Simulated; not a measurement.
# InP (zincblende type): a single-point run

Aim: a sound single-point run of InP (zincblende type). The structure is shown as the input types it.

Computed with an electronic-structure code (DFT, PBEsol, PAW with the program's default frozen-core files, scalar-relativistic, unless a step's input says otherwise).

## 1. The system as given

The structure is cubic, space group F-43m (No. 216). Conventional cell: a = 9.958 Å, b = 9.958 Å, c = 9.958 Å, α = 90.00°, β = 90.00°, γ = 90.00°. In (site symmetry -43m) has 4 P at 4.31 Å as nearest neighbours. P (site symmetry -43m) is surrounded by 4 In at 4.31 Å.

Structure file:

```
CELL_PARAMETERS angstrom
0.00000 4.97898 4.97898
4.97898 0.00000 4.97898
4.97898 4.97898 0.00000
ATOMIC_POSITIONS crystal
In 0.00000 0.00000 0.00000
P 0.25000 0.25000 0.25000
```

## 2. The calculation

input.yaml

```yaml
crystal:
  lattice:
    - [0.0, 4.9789797, 4.9789797]
    - [4.9789797, 0.0, 4.9789797]
    - [4.9789797, 4.9789797, 0.0]
  atoms:
    - { symbol: In, position: [0.0, 0.0, 0.0] }
    - { symbol: P, position: [0.25, 0.25, 0.25] }
kpoints:
  mp_grid: { grid: [12, 12, 12] }
scf:
  occupations: { method: fermi_dirac, width: 0.1 }
  max_iter: 75
hamiltonian:
  xc: pbesol
  pseudopotentials: { kind: paw }
output:
  forces: true
  stress: true
  eigenvalues: true
  populations: true
```

Launch:

```bash
dft run input.yaml --threads 1 --pin off --max-ram 2048MiB --backend cpu --events-out ev --progress --plain --runs-dir out
```

**Question.** How will this run end, and is anything wrong with its input?

The program finished normally. That alone doesn't make the input a sound one.

The geometry is stretched towards separate atoms, where one determinant is a poor description. The shortest distance in the input is 4.31 Å, between atoms 1 (In) and 2 (P).

The cure: start from sensible bond lengths.

Timing: of two timed runs behind this (inputs of 2 atoms), the shorter needed 9.9 s of wall time and the longer 43 s, on one thread of Arm Neoverse N1. The hosts were shared, and the program was a development build.
